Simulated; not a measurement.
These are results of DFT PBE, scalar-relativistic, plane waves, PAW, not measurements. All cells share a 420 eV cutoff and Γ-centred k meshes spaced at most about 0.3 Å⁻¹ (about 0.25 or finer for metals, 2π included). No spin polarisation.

All energies are static (0 K, no zero-point motion).

Two forms of B₅Ru₃ were relaxed alike.

1.

```
B Ru
1.0
     1.45386    0.83939   10.15379
    -1.45386    0.83939   10.15379
     0.00000   -1.67877   10.15379
B Ru
5 3
Direct
  0.42792 0.42792 0.42792
  0.11801 0.11801 0.11801
  0.66505 0.66505 0.66505
  0.88237 0.88237 0.88237
  0.57265 0.57265 0.57265
  0.95338 0.95338 0.95338
  0.04709 0.04709 0.04709
  0.50006 0.50006 0.50006
```

2.

```
B Ru
1.0
     2.91821    0.00000    0.00000
    -1.45910    2.52724    0.00000
     0.00000    0.00000   10.10760
B Ru
5 3
Direct
  0.00000 0.00000 0.64226
  0.33333 0.66667 0.71644
  0.00000 0.00000 0.35774
  0.33333 0.66667 0.28356
  0.66667 0.33333 0.00000
  0.00000 0.00000 0.85864
  0.00000 0.00000 0.14136
  0.33333 0.66667 0.50000
```

Problem. Which is lower in energy, and by how much?

Solution. They are level within the accuracy (2 meV/atom apart, with cell 1 the lower in these runs). Cell 1 has space group R3m (No. 160), 9.3 Å³/atom and no gap on its mesh; cell 2 has space group P-6m2 (No. 187), 9.3 Å³/atom and no gap. Cell 1 and cell 2 both hold B–B nets. In cell 1, B on its first site is surrounded by 3 B at 1.82 Å and 4 Ru at 2.20–2.22 Å; B on its second site is surrounded by 3 B at 1.82 Å and 4 Ru at 2.16–2.24 Å; Ru on its first site has 7 B at 2.16–2.21 Å; 5 more sites not described. In cell 2, B on a site of symmetry 3m has 3 B at 1.84 Å and 4 Ru at 2.19–2.21 Å; B on a second site of symmetry 3m is surrounded by 3 B at 1.84 Å and 4 Ru at 2.19–2.21 Å; Ru on a site of symmetry 3m has 7 B at 2.19–2.21 Å; 2 more sites not described. Both come from invented guesses. The lowest form computed isn't among them: it has space group P-6m2 (No. 187), 9.3 Å³/atom and lies 55 meV/atom below the best shown.

The k mesh leaves some 4 meV/atom of noise in the energy of each metallic cell. Cells relaxed within their symmetry can be saddle points. Some types were kept out of the candidates beforehand, so the set may lack a known form.
